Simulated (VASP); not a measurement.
# AgI (strained rocksalt), PBE single-point calculation: the unnamed code's output and VASP's

```xyz
2
Lattice="-0.0063 3.0562 3.0562 3.0562 -0.0063 3.0562 3.0562 3.0562 -0.0063" Properties=species:S:1:pos:R:3 pbc="T T T"
Ag    0.0000    0.0000    0.0000
I     3.0531    3.0531    3.0531
```

The unnamed code printed

```
SCF 1 converged in 6 iterations: F = -15103.816626 eV  dr2 = 3.38e-10
  greatest PAW one-centre occupation: 1.000 electrons in one spin orbital (limit 2), on the Ag atom at site 0 (counted from 0), in its partial waves of l = 0
NSCF: frozen V_eff on 8 k-points
SCF converged after 6 iterations
Free energy (F): -15103.816626 eV
Harris-Foulkes:  -15103.816626 eV  (|F-HF|=1.15e-9)
Internal energy: -15103.816626 eV  (E = F + TS)
E sigma→0 (E₀):  -15103.816626 eV
Fermi energy:    9.578616 eV
--- Per-component energies (eV) ---
  E_band       = -691.170184
  E_kinetic    = 716.755373
  E_local      = -4684.205394  (includes V_loc(G=0)·N_el)
  E_nonlocal   = -7.800695
  E_hartree    = 2238.806198
  E_xc         = -311.363525
  E_vxc        = -361.352124  (∫ρ·V_xc dr)
  E_paw        = -8720.973940  (= ΣΔE_a)
  E_vpaw       = -832.180281  (= ΣTr[D̂ρ^β])
  E_aug_tail   = 0.000321  (compensation charges beyond the density's cutoff)
  E_ewald      = -4335.034963
  E_smearing   = -0.000000  (= −TS)
  E_closure    = 0.000000  (closes the sum)
  Σ components = -15103.816626   (vs F -15103.816626, Δ=0.00e0)
--- Forces (eV/Å), atoms counted from 1 ---
  atom   1  Ag     0.00000000    -0.00000000     0.00000000
  atom   2  I     -0.00000000     0.00000000    -0.00000000
  max |Σ_I F_I| component: 2.50e-29 eV/Å
--- Stress (GPa, compression-positive) ---
        0.704767       0.020452       0.020452
        0.020452       0.704767       0.020452
        0.020452       0.020452       0.704767
  P = ⅓ Tr σ = 0.7048 GPa (7.048 kbar)
--- Band table (eV; the first three rows and the last of 65) ---
  k-point 0: bands = ["-81.3188", "-44.8395", "-44.8394", "-44.8394", "-35.5194", "-35.5194", "-35.5185", "-35.5185", "-35.5178", "-3.6974", "6.0231", "6.0231", "6.0680", "6.0680", "6.0711", "7.8862", "7.8862", "7.9046", "10.2412", "17.4165", "17.4165", "17.4528"]
  k-point 1: bands = ["-81.3188", "-44.8395", "-44.8394", "-44.8394", "-35.5194", "-35.5194", "-35.5184", "-35.5184", "-35.5178", "-3.6214", "5.8392", "5.8422", "5.9525", "6.0943", "6.0964", "7.2003", "8.1295", "8.1424", "11.1081", "16.3180", "17.0553", "17.0789"]
  k-point 2: bands = ["-81.3188", "-44.8397", "-44.8395", "-44.8394", "-35.5193", "-35.5192", "-35.5184", "-35.5183", "-35.5177", "-3.4254", "5.3140", "5.4982", "5.5039", "6.1680", "6.1702", "6.6588", "8.6185", "8.6253", "12.2946", "15.3103", "15.8696", "15.8887"]
  k-point 64: bands = ["-81.3188", "-44.8401", "-44.8395", "-44.8395", "-35.5194", "-35.5194", "-35.5180", "-35.5180", "-35.5177", "-3.1047", "4.2024", "5.1381", "5.1381", "6.2792", "6.2792", "6.6178", "9.2291", "9.2291", "12.5879", "14.5780", "14.5780", "15.1848"]
```

Each program uses its own PAW datasets. VASP's cell holds 18 valence electrons and the unnamed code's 36. The unnamed code's stress includes a Pulay correction; VASP's doesn't.

Task: What does VASP give for the same cell and level of theory?

Result: gap between bands v and c 0.67 eV; least direct gap 2.33 eV; pressure 0.7 GPa.

From OUTCAR

```
k-points           NKPTS =     65   k-points in BZ     NKDIM =     65   number of bands    NBANDS=     16

   NELECT =      18.0000    total number of electrons

   dimension x,y,z NGX =    32 NGY =   32 NGZ =   32
   dimension x,y,z NGXF=    64 NGYF=   64 NGZF=   64

  energy-cutoff  :      520.00
  volume of cell :       57.27
      direct lattice vectors                 reciprocal lattice vectors
    -0.006329277  3.056224180  3.056224180    -0.163093227  0.163431685  0.163431685
     3.056224180 -0.006329277  3.056224180     0.163431685 -0.163093227  0.163431685
     3.056224180  3.056224180 -0.006329277     0.163431685  0.163431685 -0.163093227

 k-points in reciprocal lattice and weights: KPOINTS created by Atomic Simulation Env
   0.00000000  0.00000000  0.00000000       0.002
   0.12500000  0.00000000 -0.00000000       0.012
   0.25000000  0.00000000 -0.00000000       0.012
   0.37500000 -0.00000000 -0.00000000       0.012
   0.50000000  0.00000000 -0.00000000       0.006
   0.12500000  0.12500000  0.00000000       0.012
   0.25000000  0.12500000  0.00000000       0.023
   0.37500000  0.12500000 -0.00000000       0.023
   ...

 E-fermi :   5.1828

 k-point     1 :       0.0000    0.0000    0.0000
  band No.  band energies     occupation
      1      -8.0918      2.00000
      2       1.6225      2.00000
      3       1.6225      2.00000
      4       1.6672      2.00000
      5       1.6672      2.00000
      6       1.6703      2.00000
      7       3.4917      2.00000
      8       3.4917      2.00000
      9       3.5101      2.00000
     10       5.8448      0.00000
     11      12.9613      0.00000
     12      12.9613      0.00000
     13      12.9969      0.00000
     14      14.1067      0.00000
     15      14.2649      0.00000
     16      14.2649      0.00000

 k-point     2 :       0.1250    0.0000   -0.0000
  band No.  band energies     occupation
      1      -8.0160      2.00000
      2       1.4393      2.00000
      3       1.4423      2.00000
      4       1.5525      2.00000
      5       1.6935      2.00000
      6       1.6955      2.00000
      7       2.8047      2.00000
      8       3.7342      2.00000
      9       3.7470      2.00000
     10       6.7119      0.00000
     11      11.8975      0.00000
     12      12.6238      0.00000
     13      12.6475      0.00000
     14      13.7112      0.00000
     15      13.7306      0.00000
     16      13.9773      0.00000

 k-point     3 :       0.2500    0.0000   -0.0000
  band No.  band energies     occupation
      1      -7.8205      2.00000
      2       0.9174      2.00000
      3       1.0993      2.00000
      4       1.1050      2.00000
      5       1.7668      2.00000
      6       1.7690      2.00000
      7       2.2597      2.00000
      8       4.2220      2.00000
      9       4.2288      2.00000
     10       7.8976      0.00000
     11      10.9030      0.00000
     12      11.4492      0.00000
     13      11.4683      0.00000
     14      13.8372      0.00000
     15      14.2357      0.00000
     16      14.2671      0.00000

 k-point     4 :       0.3750   -0.0000   -0.0000
  band No.  band energies     occupation
      1      -7.6036      2.00000
      2       0.1230      2.00000
      3       0.8377      2.00000
      4       0.8447      2.00000
      5       1.8427      2.00000
      6       1.8452      2.00000
      7       2.2011      2.00000
      8       4.6573      2.00000
      9       4.6587      2.00000
     10       8.2664      0.00000
     11      10.5221      0.00000
     12      10.5430      0.00000
     13      10.7192      0.00000
     14      14.4727      0.00000
     15      15.3020      0.00000
     16      15.3417      0.00000

 k-point     5 :       0.5000    0.0000   -0.0000
  band No.  band energies     occupation
      1      -7.5061      2.00000
      2      -0.1957      2.00000
      3       0.7431      2.00000
      4       0.7504      2.00000
      5       1.8749      2.00000
      6       1.8774      2.00000
      7       2.2104      2.00000
      8       4.8340      2.00000
      9       4.8351      2.00000
     10       8.2045      0.00000
     11      10.1751      0.00000
     12      10.1973      0.00000
     13      10.8002      0.00000
     14      15.4009      0.00000
     15      16.1559      0.00000
     16      16.2017      0.00000

 k-point     6 :       0.1250    0.1250    0.0000
  band No.  band energies     occupation
      1      -7.9926      2.00000
      2       1.1785      2.00000
      3       1.6391      2.00000
      4       1.6398      2.00000
      5       1.6411      2.00000
      6       1.6441      2.00000
      7       3.2236      2.00000
      8       3.4205      2.00000
      9       3.4330      2.00000
     10       7.0448      0.00000
     11      11.7728      0.00000
     12      12.0297      0.00000
     13      12.7089      0.00000
     14      12.7250      0.00000
     15      15.2425      0.00000
     16      15.2566      0.00000

 ...

  Total        0.2336408      0.2336408      0.2336408      0.0073959      0.0073959      0.0073959
  in kB        6.5362188      6.5362188      6.5362188      0.2069040      0.2069040      0.2069040
  external PRESSURE =       6.5362188 kB  Pullay stress =       0.0000000 kB

 POSITION                                       TOTAL-FORCE (eV/Angst)
 -----------------------------------------------------------------------------------
      0.00000      0.00000      0.00000        -0.000000      0.000000      0.000000
      3.05306      3.05306      3.05306         0.000000     -0.000000     -0.000000
 -----------------------------------------------------------------------------------
    total drift:                                0.000000     -0.000000     -0.000000

  FREE ENERGIE OF THE ION-ELECTRON SYSTEM (eV)
  ---------------------------------------------------
  free  energy   TOTEN  =        -4.5986608815 eV

  energy  without entropy=       -4.5986608808  energy(sigma->0) =       -4.59866088
```

The PBE single point behind this (2 atoms in its input) took 44 s (wall time) on one MPI rank of Intel Xeon Platinum 8488C. Command: `mpirun -np 1 vasp_std`. The host was shared with other jobs.
